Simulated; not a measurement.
ScAlN2, ordered on the wurtzite lattice with 8 atoms a cell, 8 atoms and 48 valence electrons in a cell of about 99 Å³, was run 7 times in a plane-wave code, each time on 4 threads of Arm Neoverse V2 (shared host). The times are single readings and vary with the host's load.

```
                   run   k mesh  irreducible k  cutoff (eV)  plane waves  bands  SCF iterations  wall time  peak host memory (GiB)
       relaxation, PBE  12×12×2             38          420         1991     32              68       24 s                    0.44
    relaxation, r2SCAN  12×12×2             38          500         2475     32              33       28 s                    0.61
            bands, PBE  12×12×4             69          420         1967     30               8      7.8 s                    0.47
  single point, r2SCAN  12×12×4             69          500         2475     30               8       14 s                    0.66
   single point, HSE06    6×6×2             14          420         1967     30              19       63 s                     1.9
field response, r2SCAN    9×9×2             50          500         2475     32              15    2.1 min                     1.7
    single point, PBE0    6×6×2             14          420         1967     30              21       69 s                     1.9
```

The slowest run (field response, r2SCAN) took about 16 times as long as the quickest (bands, PBE).
